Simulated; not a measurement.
The cell of Si is invented: random cell by space group and Wyckoff sites (P6/mmm, No. 191). The dimensions are guesses.

```
CELL_PARAMETERS angstrom
4.33563 0.00000 0.00000
-2.16782 3.75477 0.00000
0.00000 0.00000 2.43298
ATOMIC_POSITIONS crystal
Si 0.33333 0.66667 0.00000
Si 0.66667 0.33333 0.00000
```

Theory: DFT PBE, scalar-relativistic, plane waves, PAW. Cutoff 420 eV, Gaussian smearing, Γ-centred meshes. Cell and atoms relax first on a coarse mesh and then on a finer one. In between, the cell is made exact in the group found at 0.06 Å. In metals the finer mesh still leaves noise of several meV/atom or more. The steps can't lower the symmetry of their start. No spin polarisation.

A guess keeps its type if space group and coordination stay and the shape of the cell changes little (axis ratios within about 15 %, angles within 6°); the volume may change.

**Question.** Will the relaxed cell still be of the starting type?

**Answer.** It keeps its type. The symmetry stays P6/mmm (No. 191). The volume per atom shrinks by 1.5 %, from 19.8 to 19.5 Å³. The shortest distance goes from 2.43 Å (Si–Si) to 2.38 Å (Si–Si). The ratio c/a of the conventional cell changes by a factor of 1.15. Counting neighbours within 15 % of an atom's shortest distance, the start has Si 5 and the end Si 5.

Energies count from the standard state of Si at the same level.

**Question.** At what energy does it end?

**Answer.** +0.38 eV/atom. It lies above the standard state, so it could only be metastable.

The last run used an 18×18×20 mesh (in the run's order of axes) for its 2-atom cell and Gaussian smearing of 0.10 eV. A structure relaxed within its symmetry needn't be a true minimum. Another cell of Si relaxed alike, in Pm-3m, lies 35 meV/atom lower, so this cell isn't the stable form at this level.

Wall-clock times, where recorded: PBE single point (2 atoms), 0.59 s; PBE cell relaxation (3 runs), 4.9 to 36 s each. They ran on one thread of Intel Xeon 6975P-C (Granite Rapids). Launch command: `dft run input.yaml --threads 1 --pin off --max-ram 2560MiB --backend cpu --events-out ev --progress --plain --runs-dir out`. Each time covers all that its run computed. The hosts were shared, and the program was a development build.
